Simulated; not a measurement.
Input

```yaml
crystal:
  lattice:
    - [-1.4152086505, 1.4152086505, 1.4152086505]
    - [1.4152086505, -1.4152086505, 1.4152086505]
    - [1.4152086505, 1.4152086505, -1.4152086505]
  atoms:
    - { symbol: Mn, position: [0.0, 0.0, 0.0], spin: 0.832 }
hamiltonian:
  xc: blyp
  pseudopotentials:
    kind: paw
    paw:
      Mn: "pseudopotentials/Mn.paw"
basis:
  ecutwfc: 420
  fft_grid_basis: typed
kpoints:
  mp_grid: { grid: [25, 25, 25], shift: [0, 0, 0] }
magnetization:
  spin_polarized: true
scf:
  occupations: { method: fermi_dirac, width: 0.05 }
output:
  write_density: true
  write_potential: true
  elf: true
  volumetric_format: npy
```

and its output:

```
Engine: dft, x86_64-unknown-linux-gnu
Pseudopotentials: kind: paw
Pseudopotential: Mn, paw, valence charge 15, recommended cutoff 420 eV (normal) 
Functional definition: BLYP
  parameter beta = 0.0042
  parameter a = 0.04918
  parameter b = 0.132
  parameter c = 0.2533
  parameter d = 0.349
  exchange = b88_x(beta = beta)
  correlation = lyp_c(a = a, b = b, c = c, d = d)
Crystal: 1 atoms, lattice volume = 11.338 Å³
Basis set: ecut = 420 eV, 225 PW (Γ), exchange–correlation on 36×36×36 points (8 copies of the dense FFT grid, shifted against one another)
Bands: 12, of which v1, the nominal top of the filled ones, is band 8 counted from 1 (7 counted from 0)
Symmetry: 48 space group operations
Space group: Im-3m (ITA 229), of the structure as read, at distance tolerance 2.2e-5 Å
Magnetic group: BNS 229.140 (UNI 1642), of the structure as read, at distance tolerance 2.2e-5 Å
k-points: 455 of 15625
Non-local potential: Mn, projectors of the file, l = 0: 3, l = 1: 2, l = 2: 3, l = 3: 1
PAW form: soft (Blöchl's): semilocal exchange-correlation on the pseudo side does not see the compensation charge
PAW frozen core: Mn, regenerated for the run's functional, and the local potential with it (the file was generated under x = pbe(κ = 0.804, μ = 0.2195149727645171), c = pbe(β = 0.06672455060314922))
PAW one-centre angular grid: Mn, 590 points (default); XC on 64 Gauss nodes
Initial density: superposition of atomic densities (chi_scale 0.1, normalization cell)
Starting moments: Σ|m| = 0.832 μB on 1 of 1 site
Initial wavefunctions: pseudopotential atomic-orbital guess
Functional: x = b88, c = lyp
SCF iter   1: F=—  HF=-3906.259163 eV  |F-HF|=—  |Δ(HF+E_count)|=         —  Δρ=1.27e-1 (↑1.27e-1 ↓5.35e-2)  dr2=2.28e0  dr2_m=2.20e-1  M=0.347 μB ∫|m|=0.349 μB  β_m=0.30  ethr=3.10e-3  ⟨swp⟩=3.9  Hψ=50807  notcnv=0
Mixer restart at iter 1: flushing history
SCF iter   2: F=—  HF=-3905.110287 eV  |F-HF|=—  |Δ(HF+E_count)|=    1.15e0  Δρ=3.83e-2 (↑3.83e-2 ↓2.32e-2)  dr2=4.44e-2  dr2_m=6.66e-2  M=0.802 μB ∫|m|=0.811 μB  β_m=0.28  ethr=3.10e-3  ⟨swp⟩=3.6  Hψ=29859  notcnv=0  defer=14
SCF iter   3: F=—  HF=-3905.377357 eV  |F-HF|=—  |Δ(HF+E_count)|=   2.67e-1  Δρ=2.64e-2 (↑2.64e-2 ↓1.86e-2)  dr2=1.82e-2  dr2_m=3.68e-2  M=0.797 μB ∫|m|=0.807 μB  β_m=0.64  ethr=2.96e-4  ⟨swp⟩=2.7  Hψ=20800  notcnv=0  defer=14
SCF iter   4: F=—  HF=-3905.915281 eV  |F-HF|=—  |Δ(HF+E_count)|=   5.38e-1  Δρ=2.22e-2 (↑2.22e-2 ↓4.04e-3)  dr2=4.03e-2  dr2_m=1.39e-2  M=0.874 μB ∫|m|=0.893 μB  β_m=0.82  ethr=1.22e-4  ⟨swp⟩=2.9  Hψ=23362  notcnv=0  defer=14
SCF iter   5: F=—  HF=-3905.939400 eV  |F-HF|=—  |Δ(HF+E_count)|=   2.41e-2  Δρ=5.78e-3 (↑5.78e-3 ↓3.57e-3)  dr2=4.72e-4  dr2_m=2.24e-3  M=0.874 μB ∫|m|=0.894 μB  β_m=0.91  ethr=1.22e-4  ⟨swp⟩=2.8  Hψ=22166  notcnv=0  defer=14
SCF iter   6: F=—  HF=-3905.938126 eV  |F-HF|=—  |Δ(HF+E_count)|=   1.27e-3  Δρ=2.19e-3 (↑2.19e-3 ↓1.56e-3)  dr2=1.21e-3  dr2_m=1.77e-5  M=0.879 μB ∫|m|=0.901 μB  β_m=0.96  ethr=3.14e-6  ⟨swp⟩=2.2  Hψ=24086  notcnv=0  defer=14
SCF iter   7: F=—  HF=-3905.939130 eV  |F-HF|=—  |Δ(HF+E_count)|=   1.00e-3  Δρ=5.65e-4 (↑5.65e-4 ↓5.29e-4)  dr2=1.01e-4  dr2_m=3.67e-7  M=0.880 μB ∫|m|=0.902 μB  β_m=0.98  ethr=3.14e-6  ⟨swp⟩=2.2  Hψ=16869  notcnv=0  defer=14
SCF iter   8: F=—  HF=-3905.939184 eV  |F-HF|=—  |Δ(HF+E_count)|=   5.36e-5  Δρ=4.65e-5 (↑2.18e-5 ↓4.65e-5)  dr2=3.60e-7  dr2_m=2.82e-8  M=0.881 μB ∫|m|=0.903 μB  β_m=0.99  ethr=6.76e-7  ⟨swp⟩=2.2  Hψ=14530  notcnv=0  defer=14
SCF iter   9: F=—  HF=-3905.939184 eV  |F-HF|=—  |Δ(HF+E_count)|=   6.83e-7  Δρ=9.96e-6 (↑7.50e-6 ↓9.96e-6)  dr2=1.51e-9  dr2_m=7.50e-9  M=0.881 μB ∫|m|=0.903 μB  β_m=0.99  ethr=2.40e-9  ⟨swp⟩=2.4  Hψ=16832  notcnv=0  defer=14
SCF iter  10: F=-3905.939184 eV  HF=-3905.939184 eV  |F-HF|=2.45e-10  |Δ(HF+E_count)|=   4.80e-9  Δρ=1.62e-6 (↑1.62e-6 ↓5.50e-7)  dr2=3.38e-10  dr2_m=3.62e-11  M=0.881 μB ∫|m|=0.903 μB  ethr=1.01e-11  ⟨swp⟩=1.3  Hψ=31610  notcnv=0
SCF 1 converged in 10 iterations: F = -3905.939184 eV  dr2 = 3.38e-10
SCF converged after 10 iterations
Magnetization: 0.8811 μB (7.9405 up, 7.0595 down)
Absolute magnetization: 0.9030 μB (∫|ρ↑−ρ↓|, with the PAW one-centre terms)
Spin contamination: 0.0070 ħ² per cell (⟨S²⟩ above its minimum at these occupations)
Per-site moments (μB) at R_I (Å): [(0.878105278819872, 1.0111254804655068)]
Free energy (F): -3905.939184 eV
Harris-Foulkes:  -3905.939184 eV  (|F-HF|=2.45e-10)
Internal energy: -3905.921986 eV  (E = F + TS)
E sigma→0 (E₀):  -3905.930585 eV
Entropy (-TS):   -0.017198 eV (-17.198 meV/atom)
Fermi energy:    19.774032 eV
--- Per-component energies (eV) ---
  E_band       = -166.388462
  E_kinetic    = 307.529895
  E_local      = -1622.636322  (includes V_loc(G=0)·N_el)
  E_nonlocal   = 237.214785
  E_hartree    = 674.968758
  E_xc         = -113.305630
  E_vxc        = -144.837448  (∫ρ·V_xc dr)
  E_paw        = -1306.828158  (= ΣΔE_a)
  E_vpaw       = -293.597847  (= ΣTr[D̂ρ^β])
  E_aug_tail   = -0.000009  (compensation charges beyond the density's cutoff)
  E_ewald      = -2082.877687
  E_core_change = 0.012382  (= ΣΔE_core)
  E_smearing   = -0.017198  (= −TS)
  E_closure    = 0.000000  (closes the sum)
  Σ components = -3905.939184   (vs F -3905.939184, Δ=0.00e0)
--- Band table (eV; the first three rows and the last of 910) ---
  k-point 0 ↑: bands = ["-59.9947", "-28.4335", "-28.4335", "-28.4335", "11.5580", "18.0324", "18.0324", "18.0324", "19.7246", "19.7246", "43.4071", "43.4071"]
  k-point 1 ↑: bands = ["-59.9926", "-28.4439", "-28.4368", "-28.4335", "11.6269", "18.0099", "18.0305", "18.0747", "19.6999", "19.7263", "43.1227", "43.3619"]
  k-point 2 ↑: bands = ["-59.9864", "-28.4743", "-28.4466", "-28.4336", "11.8312", "17.9441", "18.0213", "18.1999", "19.6340", "19.7317", "42.3405", "43.1900"]
  k-point 454 ↓: bands = ["-58.7371", "-27.9011", "-27.8992", "-27.8992", "15.8617", "15.8619", "21.7202", "21.7202", "21.7484", "29.9549", "30.2292", "30.2292"]
```

Command:

```sh
dft run input.yaml --threads 2 --pin off --max-ram 5120MiB --backend cpu --events-out ev --progress --plain --runs-dir out
```

On 2 threads of Intel(R) Xeon(R) Platinum 8488C (Sapphire Rapids) (shared host) this took about 5.1 s of wall time and 9.5 s of CPU time.
